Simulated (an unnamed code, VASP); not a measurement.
AlP: VASP beside the unnamed code

```
Al P
1.0
     3.10904    0.00000    0.00000
     0.00000    3.10904    0.00000
     0.00000    0.00000    3.10904
Al P
1 1
Direct
  0.00000 0.00000 0.00000
  0.50000 0.50000 0.50000
```

Alike in both runs: functional PBE; k mesh 6 × 6 × 6; occupations gaussian, width 0.1 eV; no spin polarisation.

The unnamed code relaxed the structure, and its values are those at the end. VASP's run is a single point on that final structure, the one shown.

|  | VASP | unnamed code |
| --- | --- | --- |
| version | VASP 6.6.1 | unnamed code |
| potentials or method | VASP PAW PBE potentials, release 64 (Al, P) | scalar-relativistic, plane waves, PAW |
| plane-wave cutoff (eV) | 520 | 420 |
| valence electrons in the cell | 8 | 8 |

|  | VASP | unnamed code | unnamed code less VASP |
| --- | --- | --- | --- |
| gap on the k mesh at the Fermi level (eV) | none | none | - |
| pressure (GPa) | 0.1 | 0.2 | +0.10 |

A gap of «none» marks a metal or a gap that the smearing closes. The functional is the same, so the differences come from potentials, cutoffs and numerics.

How long it took:

|  | VASP | unnamed code |
| --- | --- | --- |
| wall time | not given | 4.7 s |
| run on | 1 core | 1 thread |
| processor | AMD EPYC 7R13 (Zen 3) | Arm Neoverse V1 |
| launch command | `mpirun -np 1 vasp_std > vasp.out` | `dft run input.yaml --threads 1 --pin off --max-ram 2048MiB --backend cpu --events-out ev --progress --plain --runs-dir out` |

Each time is that of a single run on a host shared with other jobs, which can slow it. The unnamed code's time covers its whole relaxation, of 6 steps. The unnamed code was a development build. These times show the scale of the cost.
